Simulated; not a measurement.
# antiNiAs-structured GdS

Level of theory: DFT, PBE+U (U_eff = 6 eV on Gd 4f), scalar-relativistic, collinear spin; plane waves to 420 eV with PAW datasets, Γ-centred 8×8×4 mesh, 0.05 eV Gaussian smearing. The datasets are the program's generated set soft_2.

```
CELL_PARAMETERS angstrom
3.86301 0.00000 0.00000
-1.93151 3.34547 0.00000
0.00000 0.00000 6.91321
ATOMIC_POSITIONS crystal
Gd 0.33333 0.66667 0.25000
Gd 0.66667 0.33333 0.75000
S 0.00000 0.00000 0.00000
S 0.00000 0.00000 0.50000
```

This is a trial structure: such lanthanide and actinide compounds mostly take the rock-salt structure.

Magnetic state: antiferromagnetic, site spin moments Gd -7.18, 7.18 μB.

The run above is the reference. The same cell was run again with other input settings; several of them aren't fit for production, so the rows show the settings' effect and aren't properties of the material.

| keys changed | outcome | ΔE (meV/atom) | P (GPa) | gap on the mesh (eV) | cell moment (μB) | largest force component (eV/Å) | SCF iterations | rough core-seconds | new warnings |
| --- | --- | --- | --- | --- | --- | --- | --- | --- | --- |
| none (reference) | converged | 0.0 | -0.1 | metal | 0.00 | 0.000 | – | – | – |
| scf.algorithm: "density_mixing"; hamiltonian.hubbard: {"sites": [{"species": "Gd", "l": "f", "u_eff": 6.0}]} → {"sites": [{"species": "Gd", "l": "f", "u_eff": 8.0}], "double_counting": "fll"} | converged | – | 0.1 | metal | 0.00 | 0.000 | 10 | 22 | – |
| basis.ecutwfc: 420 → "350 eV"; hamiltonian.pseudopotentials: {"kind": "nc"}; scf.convergence.dr2_threshold: 1e-05 | refused | – | – | – | – | – | 0 | 0.1 | – |
| kpoints.mp_grid.grid: [8, 8, 4] → [12, 12, 6] | converged | 0.2 | -0.1 | metal | 0.00 | 0.000 | 11 | 70 | – |
| hamiltonian.hubbard: {"sites": [{"species": "Gd", "l": "f", "u_eff": 6.0}]} → {"sites": [{"species": "Gd", "l": "f", "u_eff": 5.0}], "double_counting": "fll"}; scf.mixing.algorithm: "anderson"; scf.mixing.beta: 0.1 | converged | – | -0.2 | metal | 0.00 | 0.000 | 19 | 30 | – |
| crystal.symmetry: {"detect": false} | converged | 0.0 | -0.1 | metal | 0.00 | 0.000 | 10 | 90 | – |

ΔE is the energy with the smearing extrapolated to zero. It is left out where the change alters the Hamiltonian or the spin treatment. The varied runs start from atomic densities (corrected by the program's trained start where that serves), with the default search for lower states unless a row changes it, while the reference went on from a saved state, so a magnet may end in another state whatever the setting.

(1) What happens with these changes: basis.ecutwfc: 420 → "800 eV"; scf.lower_state_search: "standard"?

Answer:

(1) outcome converged, ΔE (meV/atom) -1.0, P (GPa) -0.1, gap on the mesh (eV) metal, cell moment (μB) 0.00, largest force component (eV/Å) 0.000, SCF iterations 10, rough core-seconds 60.

2 further runs (cut off, refused for memory, with changed atoms or starts, or in doubt) are left out.

At this volume the pressure is -0.09 GPa.

Of the reference: Scalar-relativistic only: spin–orbit splittings of the heavy atoms' levels are missing. The run wasn't fully tested for a lower electronic state. Site moments are of spin, integrated over atomic spheres.

Hardware used for the timed runs behind this: 2 threads of Arm Neoverse V2. The hosts were shared with other jobs. The program was a development build.
